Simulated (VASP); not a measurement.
# Bi₂Se₃: electric field gradients

Bi₂Se₃, R-3m (no. 166), 5 atoms in the cell. PBEsol, electric field gradients; PAW potentials Bi_d, Se (PBE set).

## Input

INCAR:
```
SYSTEM = Bi2Se3
  GGA = PS
  PREC = Accurate
  ENCUT = 650
  EDIFF = 1E-8
  LREAL = .False.
  LASPH = .True.
  ALGO = Normal
  NELM = 120
  LWAVE = .False.
  LCHARG = .False.
  ISMEAR = 0
  SIGMA = 0.02
  LEFG = .True.
  QUAD_EFG = -516 0
  KPAR = 4
```

KPOINTS:
```
Automatic mesh
0
Gamma
  7 7 7
  0 0 0
```

POSCAR:
```
Bi2Se3
1.0
    2.0715000000      1.1959810826      9.5453333333
   -2.0715000000      1.1959810826      9.5453333333
    0.0000000000     -2.3919621653      9.5453333333
Bi Se
2 3
Direct
    0.5992000000      0.5992000000      0.5992000000
    0.4008000000      0.4008000000      0.4008000000
    0.7883000000      0.7883000000      0.7883000000
    0.2117000000      0.2117000000      0.2117000000
    0.0000000000      0.0000000000      0.0000000000
```

Commands:
```
cat potpaw_PBE.64/Bi_d/POTCAR potpaw_PBE.64/Se/POTCAR > POTCAR
mpirun -np 4 vasp_std > vasp.out
```

## Result

Field gradients:

| Atoms | Vzz (V/Å²) | Cq (MHz) | Asymmetry |
|---|---|---|---|
| Bi1, Bi2 | 6.80 | -8.49 | 0.00 |
| Se1, Se2 | -16.13 | – | 0.00 |
| Se3 | 71.70 | – | 0.00 |

Isotopes: Bi-209.

Limits: Spin-orbit coupling is left out, which can matter next to heavy atoms.

VASP 6.6.1 took 602 s on 4 cores (Intel Xeon Platinum 8375C @ 2.90GHz (Ice Lake)), a shared host.
